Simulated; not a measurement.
# Equation of state of YN

Space group F-43m (No. 216). a = 5.279 Å, b = 5.279 Å, c = 5.279 Å, α = 90.00°, β = 90.00°, γ = 90.00°
```
atom  site  symmetry       x       y       z
   Y    4a      -43m  0.0000  0.0000  0.0000
   N    4d      -43m  0.2500  0.2500  0.7500
```

The runs use the primitive cell with vectors (0.000, 2.639, 2.639), (2.639, 0.000, 2.639), (2.639, 2.639, 0.000) Å, to which the k mesh refers.

The cell was built from the zincblende type and relaxed in the same program, and has space group F-43m; it needn't be a known or the stable phase.

Methods: DFT, PBE, all-electron LAPW, scalar-relativistic; DFT, PBE, PAW with the program's default frozen-core files, scalar-relativistic.

For LAPW: a Γ-centred 12×12×12 k mesh, Fermi–Dirac smearing of 0.08 eV, basis error target 1 meV/atom, no spin polarisation. PAW takes a cutoff of 420 eV at this cell. The runs share mesh, smearing and spin set-up. Plane-wave (PAW) pressures include the program's estimate of the Pulay term.

The cell above is scaled evenly, with fractional coordinates and shape held.

Estimate the equilibrium volume and bulk modulus that all-electron LAPW gives for this fixed shape.

V0 = 18.39 Å³/atom, B0 = 112 GPa, B0′ = 3.8, from a third-order Birch–Murnaghan fit to these pressures:
| V/V(cell) | V (Å³/atom) | P, LAPW (GPa) | P, PAW (GPa) | gap on the k mesh, LAPW (eV) | free energy over the lowest listed, PAW (meV/atom) |
| --- | --- | --- | --- | --- | --- |
| 0.9405 | 17.292 | 7.76 | 7.75 | 2.22 | 25.2 |
| 0.9700 | 17.834 | 3.64 | 3.63 | 2.14 | 6.1 |
| 1.0000 | 18.386 | 0.02 | 0.00 | 2.06 | 0.0 |
| 1.0300 | 18.937 | -3.12 | -3.13 | 1.99 | 5.5 |
| 1.0600 | 19.489 | -5.83 | -5.84 | 1.91 | 21.1 |

PAW's V0 lies -0.01 % from the all-electron value and its B0 0.0 %. Symmetry fixes shape and coordinates here, so this is the relaxed modulus.

Timing: 9 timed runs behind this (inputs of 2 atoms) took 3.4 to 30 s of wall time each (median 18 s), on one thread (processor not recorded). The program was a development build.
